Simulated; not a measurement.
# TiCl$_{3}$, a known structure type with other elements, at an estimated volume

```xyz
8
Lattice="3.0197 4.8305 0.0000 3.0197 -4.8305 0.0000 -1.9440 0.0000 -5.9367" Properties=species:S:1:pos:R:3 pbc="T T T"
Ti    3.0197   -3.4615    0.0000
Ti    3.0197    3.4615    0.0000
Cl    0.1745    1.6424   -4.6128
Cl    3.9209    1.6424   -1.3239
Cl    3.9209   -1.6424   -1.3239
Cl    0.1745   -1.6424   -4.6128
Cl    3.0216    0.0000   -4.3100
Cl    1.0738    0.0000   -1.6266
```

The numbers come from plane-wave PAW DFT: PBE, no spin polarisation, 420 eV, 5×5×5 Γ-centred k points, cold occupations (width 0.0748 eV). Nothing was relaxed.

(1) Is there a gap?

(2) Which atom feels the largest force, and which way?

(3) What is the formation energy?

(4) Give the Bader charges.

Origin: a known structure type with other elements, at an estimated volume, so it need not be a known compound. Caveats: many states at the Fermi level without spin polarisation, so a magnetic state may lie lower; correlation that this level lacks may open a gap in such a compound.

Results:

(1) It is a metal on this mesh, though the bands barely overlap, with about 6.1 states/eV a cell as the mean within 0.25 eV of the Fermi level, mostly Ti d (84 %) and Cl p (13 %).

(2) The largest is on Cl7 (and as large on other atoms): 1.10 eV/Å, components (0.86, 0.00, -0.69). It makes 39° with the line to a nearest neighbour, Ti1 at 2.38 Å, pointing towards it.

(3) -1.53 eV an atom against the elements' usual phases (free molecules for gases, crystals otherwise, with no correction for O₂ or N₂), so it is bound against them; other compounds may still compete. Relaxing would lower it.

(4) Bader charges in e: Ti +1.71, Cl -0.58 to -0.54. In the mean Ti gives up most and Cl takes most.

Run time: the run behind this (8 atoms in its input) took 65 s (wall time) on one thread (processor not recorded). The program was a development build.
